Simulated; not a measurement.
Free-standing sheet of GdSCl, relaxed with PBE+D3(BJ):

```
Gd S Cl
1.0
     4.05044    0.00000    0.00000
    -2.02522    3.50778    0.00000
     0.00000    0.00000   32.00000
Gd S Cl
1 1 1
Direct
  0.00000 0.00000 0.50426
  0.33333 0.66667 0.54306
  0.66667 0.33333 0.45268
```

All runs: unnamed code, plane waves and PAW. First level: PBE+D3(BJ), scalar-relativistic. Plane waves to 420 eV, a k mesh through Γ of 9×9×1 on the computed 3-atom cell and Gaussian smearing (0.02 eV); collinear spin with starting moments 7.6 0.0 0.0 μB. No periodic images along c.

```yaml
Band_gap_on_the_sampled_k_points: 2.35 eV
Least_direct_gap: 2.37 eV (nearly direct)
Ionisation_potential_from_the_Kohn-Sham_band_edge: 7.53 eV (top face), 6.69 eV (bottom face)
Electron_affinity_from_the_Kohn-Sham_band_edge: 5.18 eV (top face), 4.34 eV (bottom face)
Moment: 7.00 μB per cell
```

(1) What does PBE+D3(BJ) with spin-orbit coupling give at the same atoms (9×9×1 mesh, 420 eV, moments along c)?

The easy axis wasn't searched, and levels with spin-orbit coupling depend on the moments' direction.

Without a Hubbard U the f levels lie too near the Fermi level, so gaps, band edges and the localisation of f electrons are unreliable. The sheet is a generated trial structure of the 1T type, which may not exist.

Results:

(1) Band gap on the sampled k points 2.19 eV; least direct gap 2.23 eV; ionisation potential from the Kohn-Sham band edge 7.52 eV (top face), 6.68 eV (bottom face); electron affinity from the Kohn-Sham band edge 5.33 eV (top face), 4.49 eV (bottom face).

Spin-orbit coupling narrows the gap by 0.16 eV: against the vacuum the valence top moves by +0.01 eV and the conduction bottom by -0.15 eV.

Wall-clock times with 3 atoms in the input: PBE+D3(BJ) single point, 49 s; PBE+D3(BJ) single point with spin-orbit coupling, 2.5 min. They ran on 4 threads of Arm Neoverse V1. Launch command: `dft run input.yaml --threads 4 --pin off --max-ram 10240MiB --backend cpu --events-out ev --progress --plain --runs-dir out`. The times give a sense of scale, and aren't a controlled comparison. The hosts were shared with other jobs. The program was a development build.
